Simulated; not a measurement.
Structure search for SrIn₂Te₂S₂

These are results of DFT PBE, scalar-relativistic, plane waves, PAW, not measurements. All cells share a 420 eV cutoff and Γ-centred k meshes spaced at most about 0.3 Å⁻¹ (about 0.25 or finer for metals, 2π included). No spin polarisation.

Energies over the elements count from the elements' standard structures at the same level, with no fitted energy shifts.

Temperature and zero-point effects are left out. The comparison covers the computed candidates alone. These runs have no spin–orbit coupling, which can matter for Te. Kohn–Sham gaps at this level usually fall short of measured ones. The missing spin–orbit coupling can work the other way here. The reference forms of S and Te are held partly by dispersion forces, which this level lacks.

Invented guesses were relaxed alike, and ends that match in structure were merged. ΔE counts from the first row. Coordination counts S or Te atoms around In and Sr (for each partner element, those within 1.25 times its shortest distance or 1.15 times the sum of covalent radii, where it is the nearest in units of that sum or under 1.3; a plus sign parts groups by distance over the sum of covalent radii; a slash parts the counts of unlike sites).

```
#                                        reached from  type and space group  atoms  Å³/atom    coordination  ΔE (meV/atom)  gap on mesh (eV)
1  a relaxed cell, shaken at random and relaxed again            C2 (No. 5)      7     33.8      Sr 6, In 4              0              1.58
2                              Nd2Re2Si2C type (C2/m)         C2/m (No. 12)      7     32.7      Sr 6, In 5              8              1.25
3                                         random cell      I4/mmm (No. 139)      7     28.2      Sr 6, In 6            188              0.00
4                                         random cell         Amm2 (No. 38)      7     29.6  Sr 7, In 2+1/4            252              0.00
```

The lowest: Space group C2 (No. 5), monoclinic, a = 12.636 Å, b = 6.011 Å, c = 6.953 Å, β = 116.5°. Around Sr lie 2 S at 2.96 Å and 4 Te at 3.51–3.52 Å; In is surrounded by 2 S at 2.47–2.55 Å and 2 Te at 2.86–2.87 Å; around Te lie 2 In at 2.86–2.87 Å and 2 Sr at 3.51–3.52 Å; S is surrounded by 2 In at 2.47–2.55 Å and 1 Sr at 2.96 Å. Its energy over the elements is −0.821 eV/atom. Whether it is stable depends on the other phases of the system, which aren't compared here. An observed structure of this formula, if there is one, may be missing.

```
CELL_PARAMETERS angstrom
6.31823 -3.00563 0.00000
6.31823 3.00563 0.00000
-3.10591 0.00000 6.22054
ATOMIC_POSITIONS crystal
Sr 0.01496 0.98503 0.00000
In 0.59145 0.69317 0.49836
In 0.30684 0.40855 0.50164
Te 0.42533 0.39819 0.14805
Te 0.60181 0.57467 0.85195
S 0.87084 0.81159 0.53195
S 0.18841 0.12916 0.46805
```

The second: Space group C2/m (No. 12), monoclinic, a = 13.034 Å, b = 5.537 Å, c = 7.137 Å, β = 117.4°. Around Sr lie 2 S at 2.98 Å and 4 Te at 3.38 Å; around In lie 1 S at 2.48 Å, 2 S at 2.80 Å and 2 Te at 2.86–2.89 Å; Te has 2 In at 2.86–2.89 Å and 2 Sr at 3.38 Å; S is surrounded by 1 In at 2.48 Å, 2 In at 2.80 Å and 1 Sr at 2.98 Å. Counting S or Te atoms around In and Sr, the first has Sr 6, In 4 and the second has Sr 6, In 5. Cells relaxed within their symmetry can be saddle points. Some types were kept out of the candidates beforehand, so the set may lack a known form.
